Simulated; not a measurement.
## Stability checks on a candidate for HfSnSe₄

The structure comes from a generated guess, relaxed at this level; another structure or a mixture of phases may lie lower.

These are results of DFT PBE, scalar-relativistic, plane waves, PAW, not measurements. The final run on the 6-atom cell used 420 eV, a Γ-centred 12×12×4 mesh, 0.02 eV smearing and no spin polarisation.

```
Hf Sn Se
1.0
     3.82148    0.00000    0.00000
    -1.91074    3.30950    0.00000
     0.00000    0.00000   14.10517
Hf Sn Se
1 1 4
Direct
  0.00000 0.00000 0.00000
  0.00000 0.00000 0.50000
  0.66667 0.33333 0.38584
  0.66667 0.33333 0.88981
  0.33333 0.66667 0.11019
  0.33333 0.66667 0.61416
```

Energies over the elements count from the elements' standard structures at the same level, with no fitted energy shifts. The references include grey tin.

Question: These tests were run: energy against the elements; elastic tensor. What do they show?

Answer:

| test | result |
| --- | --- |
| energy against the elements | −0.839 eV/atom |
| elastic tensor | least eigenvalue 1 GPa |

It fails none of these tests. Whether a mixture of other phases lies lower isn't tested here. Phonons away from Γ weren't computed.

No dispersion correction is applied, so the spacing and binding between layers, chains or molecules are poorly described. These runs have no spin–orbit coupling, which can matter for Hf. The reference form of Se is held partly by dispersion forces, which this level lacks. The run for the elastic tensor used a 12×12×4 k mesh.

Wall times with 6 atoms in the input, where recorded: PBE single point, 3.2 s; PBE cell relaxation (2 runs), 28 s to 2.6 min each; PBE elastic-constant run, 18 min. They ran on one thread of AMD EPYC 9R45 (Zen 5). Launch command: `dft run input.yaml --threads 1 --pin off --max-ram 2560MiB --backend cpu --events-out ev --progress --plain --runs-dir out`. The times give a sense of scale, and aren't a controlled comparison. The hosts were shared, and the program was a development build.
